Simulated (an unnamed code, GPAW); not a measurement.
MgF₂: GLLB-SC, run from Python

These are simulated results from GPAW 26.7.0, not measurements. The cell was built from a prototype and was relaxed with r2SCAN in plane waves (unnamed code). Not every such cell is a known phase. All runs are without spin polarisation.

Space group Fm-3m (No. 225), cubic; conventional cell a = 4.923 Å, 9.94 Å³ an atom. Mg is surrounded by 8 F at 2.13 Å; F is surrounded by 4 Mg at 2.13 Å.

GLLB-SC is a model potential. Its fundamental gap is the Kohn-Sham gap plus a derivative discontinuity, which the script evaluates at the band edges among the listed k points. Its total energy isn't variational and serves nothing here.

The script, run.py:

```python
import json
from ase import Atoms
from gpaw import GPAW, PW, FermiDirac

atoms = Atoms(['Mg', 'F', 'F'],
              cell=[[-0.0, 2.461338, 2.461338], [2.461338, -0.0, 2.461338], [2.461338, 2.461338, -0.0]],
              scaled_positions=[[-0.0, 0.0, 0.0], [0.25, 0.25, 0.25], [0.75, 0.75, 0.75]],
              pbc=True)
calc = GPAW(mode=PW(400), xc='GLLBSC', kpts={'size': (6, 6, 6), 'gamma': True},
            occupations=FermiDirac(0.02), maxiter=100, legacy_gpaw=True, txt='gpaw.txt')
atoms.calc = calc
res = {'energy': atoms.get_potential_energy(force_consistent=True)}
res['electrons'] = calc.get_number_of_electrons()
res['k'] = calc.get_ibz_k_points().tolist()
res['levels'] = [calc.get_eigenvalues(kpt=i).tolist() for i in range(len(res['k']))]
points = [[0.0, 0.0, 0.0], [0.5, 0.0, 0.5], [0.625, 0.25, 0.625], [0.375, 0.375, 0.75], [0.5, 0.5, 0.5], [0.5, 0.25, 0.75], [0.0, 0.5, 0.5]]
bands = calc.fixed_density(kpts=points, symmetry='off', nbands=round(res['electrons']) // 2 + 6, convergence={'bands': -2}, txt='bands.txt')
res['points'] = [bands.get_eigenvalues(kpt=i).tolist() for i in range(len(points))]
homo, lumo = bands.get_homo_lumo()
potential = calc.hamiltonian.xc.response.calculate_discontinuity_potential(homo, lumo)
res['discontinuity'] = bands.hamiltonian.xc.response.calculate_discontinuity(potential)
json.dump(res, open('results.json', 'w'))
print('free energy (eV):', round(res['energy'], 5))
```

Command: `python run.py`.

The log gpaw.txt, trimmed of paths, versions and times, then the last line on the terminal. An iter line gives the energy in eV and the logarithms of the changes of orbitals (plane waves alone) and density (c: converged):

```
___ ___ ___ _ _ _
 |   |   |_  | | | |

 | | | | | . | | | |

 |__ |  _|___|_____|  26.7.0
 |___|_|

Input parameters:
  kpts: {gamma: True,
         size: (6, 6, 6)}
  maxiter: 100
  mode: {ecut: 400.0,
         name: pw}
  occupations: {fixmagmom: False,
                name: fermi-dirac,
                width: 0.02}
  xc: GLLBSC

System changes: positions, numbers, cell, pbc, initial_charges, initial_magmoms

Initialize ...

species:
  Mg:
    name:    Magnesium
    Z:       12.0
    valence: 10
    core:    2
    charge:  0.0  # [|e|]
    compensation charges:
      type: gauss
      rc: 0.33  # [Å]
      lmax: 2
    cutoffs:
      filter: 1.86  # [Å]
      core: 0.54  # [Å]
    projectors
    | kind |    occ | energy [eV] | rcut [Å] |

    |------|--------|-------------|----------|

    |   2s |  2.000 |     -81.998 |    1.090 |

    |   3s |  2.000 |      -6.877 |    1.090 |

    |   2p |  6.000 |     -48.239 |    1.085 |

    |   3p |  0.000 |      -3.605 |    1.085 |

    |    d |        |       0.000 |    1.037 |

    Using partial waves for Mg as LCAO basis

  F:
    name:    Fluorine
    Z:       9.0
    valence: 7
    core:    2
    charge:  0.0  # [|e|]
    compensation charges:
      type: gauss
      rc: 0.20  # [Å]
      lmax: 2
    cutoffs:
      filter: 1.14  # [Å]
      core: 0.74  # [Å]
    projectors
    | kind |    occ | energy [eV] | rcut [Å] |

    |------|--------|-------------|----------|

    |   2s |  2.000 |     -36.122 |    0.635 |

    |   2p |  5.000 |     -16.598 |    0.635 |

    |    s |        |      -8.911 |    0.635 |

    |    p |        |      10.613 |    0.635 |

    |    d |        |       0.000 |    0.635 |

    Using partial waves for F as LCAO basis

Reference energy: -10848.290860  # eV

Spin-paired calculation

Convergence criteria:
 Maximum [total energy] change in last 3 cyles: 0.0005 eV / valence electron
 Maximum integral of absolute [dens]ity change: 0.0001 electrons / valence electron
 Maximum integral of absolute [eigenst]ate change: 4e-08 eV^2 / valence electron
 Maximum number of scf [iter]ations: 100
 (Square brackets indicate name in SCF output, whereas a 'c' in
 the SCF output indicates the quantity has converged.)

Symmetries present (total): 48

  ( 1  0  0)  ( 1  0  0)  ( 1  0  0)  ( 1  0  0)  ( 1  0 -1)  ( 1  0 -1)
  ( 1  0 -1)  ( 1 -1  0)  ( 0  1  0)  ( 0  0  1)  ( 1  0  0)  ( 1 -1  0)
  ( 1 -1  0)  ( 1  0 -1)  ( 0  0  1)  ( 0  1  0)  ( 1 -1  0)  ( 1  0  0)

  ( 1  0 -1)  ( 1  0 -1)  ( 1 -1  0)  ( 1 -1  0)  ( 1 -1  0)  ( 1 -1  0)
  ( 0  1 -1)  ( 0  0 -1)  ( 1  0  0)  ( 1  0 -1)  ( 0 -1  1)  ( 0 -1  0)
  ( 0  0 -1)  ( 0  1 -1)  ( 1  0 -1)  ( 1  0  0)  ( 0 -1  0)  ( 0 -1  1)

  ( 0  1  0)  ( 0  1  0)  ( 0  1  0)  ( 0  1  0)  ( 0  1 -1)  ( 0  1 -1)
  ( 1  0  0)  ( 0  1 -1)  ( 0  0  1)  (-1  1  0)  ( 1  0 -1)  ( 0  1  0)
  ( 0  0  1)  (-1  1  0)  ( 1  0  0)  ( 0  1 -1)  ( 0  0 -1)  (-1  1  0)

  ( 0  1 -1)  ( 0  1 -1)  ( 0  0  1)  ( 0  0  1)  ( 0  0  1)  ( 0  0  1)
  ( 0  0 -1)  (-1  1  0)  ( 1  0  0)  ( 0  1  0)  ( 0 -1  1)  (-1  0  1)
  ( 1  0 -1)  ( 0  1  0)  ( 0  1  0)  ( 1  0  0)  (-1  0  1)  ( 0 -1  1)

  ( 0  0 -1)  ( 0  0 -1)  ( 0  0 -1)  ( 0  0 -1)  ( 0 -1  1)  ( 0 -1  1)
[... 5 lines left out ...]
  ( 1 -1  0)  ( 0  0  1)  ( 0 -1  1)  (-1  0  0)  ( 1 -1  0)  ( 0  0 -1)

  (-1  1  0)  (-1  1  0)  (-1  1  0)  (-1  1  0)  (-1  0  1)  (-1  0  1)
  ( 0  1  0)  ( 0  1 -1)  (-1  0  1)  (-1  0  0)  ( 0  0  1)  ( 0 -1  1)
  ( 0  1 -1)  ( 0  1  0)  (-1  0  0)  (-1  0  1)  ( 0 -1  1)  ( 0  0  1)

  (-1  0  1)  (-1  0  1)  (-1  0  0)  (-1  0  0)  (-1  0  0)  (-1  0  0)
  (-1  1  0)  (-1  0  0)  ( 0  0 -1)  ( 0 -1  0)  (-1  1  0)  (-1  0  1)
  (-1  0  0)  (-1  1  0)  ( 0 -1  0)  ( 0  0 -1)  (-1  0  1)  (-1  1  0)

216 k-points: 6 x 6 x 6 Monkhorst-Pack grid + [1/12,1/12,1/12]
16 k-points in the irreducible part of the Brillouin zone
       k-points in crystal coordinates                weights
   0:     0.00000000    0.00000000    0.00000000          1/216
   1:     0.16666667    0.16666667    0.00000000          6/216
   2:     0.16666667    0.16666667    0.16666667          8/216
   3:     0.33333333    0.16666667    0.16666667         12/216
   4:     0.33333333    0.33333333   -0.33333333         12/216
   5:     0.33333333    0.33333333    0.00000000          6/216
   6:     0.33333333    0.33333333    0.16666667         24/216
   7:     0.33333333    0.33333333    0.33333333          8/216
   8:     0.50000000    0.33333333   -0.33333333         24/216
   9:     0.50000000    0.33333333   -0.16666667         12/216
          ...
  15:     0.50000000    0.50000000    0.50000000          4/216

Wave functions: Plane wave expansion
  Cutoff energy: 400.000 eV
  Number of coefficients (min, max): 524, 555
  Pulay-stress correction: 0.000000 eV/Ang^3 (de/decut=0.000000)
  Using FFTW library
  ScaLapack parameters: grid=1x1, blocksize=None
  Wavefunction extrapolation:
    Improved wavefunction reuse through dual PAW basis

Occupation numbers: Fermi-Dirac:
  width: 0.0200  # eV

Eigensolver
   Davidson(niter=2)

Densities:
  Coarse grid: 18*18*18 grid
  Fine grid: 36*36*36 grid
  Total Charge: 0.000000

Density mixing:
  Method: separate
  Backend: msr1
  Linear mixing parameter: 0.05
  old densities: 10
  Width of damping distribution: 1.1
  Damping of long wavelength oscillations: 20

Hamiltonian:
  XC and Coulomb potentials evaluated on a 36*36*36 grid
  Using the GLLBSC Exchange-Correlation functional
  External potential:
    NoExternalPotential

XC parameters: GLLBSC functional being used consists of
  -----------------------------------------------------------------------
  | Weight | Module     | Description                                   |

  -----------------------------------------------------------------------
  |  1.000 | SCREENING  | GGA_X_PBE_SOL with 2 nearest neighbor stencil |

  |  1.000 | RESPONSE   | eps=0.0500 eV                                 |

  |  1.000 | XC         | GGA_C_PBE_SOL with 2 nearest neighbor stencil |

  -----------------------------------------------------------------------

Total number of cores used: 1

Number of atoms: 3
Number of atomic orbitals: 16
Number of bands in calculation: 16
Number of valence electrons: 24
Bands to converge: occupied

... initialized

Initializing position-dependent things.

Density initialized from atomic densities
Creating initial wave functions:
  16 bands from LCAO basis set
Positions:
   0 Mg     0.000000    0.000000    0.000000    ( 0.0000,  0.0000,  0.0000)
   1 F      1.230669    1.230669    1.230669    ( 0.0000,  0.0000,  0.0000)
   2 F      3.692007    3.692007    3.692007    ( 0.0000,  0.0000,  0.0000)

Unit cell:
           periodic     x           y           z      points  spacing
  1. axis:    yes   -0.000000    2.461338    2.461338    18     0.1579
  2. axis:    yes    2.461338   -0.000000    2.461338    18     0.1579
  3. axis:    yes    2.461338    2.461338   -0.000000    18     0.1579

  Lengths:   3.480858   3.480858   3.480858
  Angles:   60.000000  60.000000  60.000000

Effective grid spacing dv^(1/3) = 0.1723

iter:   1   -17.488288
iter:   2   -18.299452   -1.27  -1.17
iter:   3   -16.973982   -2.15  -1.13
iter:   4   -14.353787   -1.57  -1.23
iter:   5   -15.036512   -1.97  -1.69
iter:   6   -14.920632   -4.23  -1.61
iter:   7   -12.403546   -1.02  -1.46
iter:   8   -12.846986   -2.46  -1.78
iter:   9   -12.988630   -2.80  -2.50
iter:  10   -12.946515   -4.44  -2.77
iter:  11   -12.938873   -5.08  -3.64
iter:  12   -12.945304c  -6.26  -3.99
iter:  13   -12.943410c  -7.11  -4.17c
iter:  14   -12.942923c  -7.64c -4.80c

Converged after 14 iterations.

Energy contributions relative to reference atoms: (reference = -10848.290860)

Kinetic:        +15.677088
Potential:       -9.722052
External:        +0.000000
XC:             -19.231686
Entropy (-ST):   -0.000000
Local:           +0.333726
SIC:             +0.000000
--------------------------
Free energy:    -12.942923
Extrapolated:   -12.942923

GLLBSC response reference energy: -2.13078 eV (from HOMO)

Showing only first 2 kpts
 Kpt  Band  Eigenvalues  Occupancy
  0    10     -2.75631    2.00000
  0    11     -2.75631    2.00000
  0    12      6.29263    0.00000
  0    13     15.37455    0.00000

  1    10     -2.69463    2.00000
  1    11     -2.69458    2.00000
  1    12      7.34721    0.00000
  1    13     14.17728    0.00000

Fermi level: -1.08637

Gap: 8.423 eV
Transition (v -> c):
  (s=0, k=12, n=11, [0.50, 0.50, 0.00]) -> (s=0, k=0, n=12, [0.00, 0.00, 0.00])
Direct/indirect transitions are different
Direct gap: 9.049 eV
Transition at: (s=0, k=0, n=11, [0.00, 0.00, 0.00])

free energy (eV): -12.94292
```

The gap in the log is over the mesh alone; results.json adds the listed points. GLLB-SC gives a gap of 11.46 eV (8.423 eV Kohn-Sham over the listed points plus 3.040 eV discontinuity). On the same cell, plane-wave PBE (unnamed code, 10×10×10 k points and the special points) gives a gap of 6.50 eV and r2SCAN a gap of 7.34 eV; on shared hosts these took about 1.2 and 3.4 core-seconds on the 3-atom cell. Semilocal gaps usually lie below measured ones.
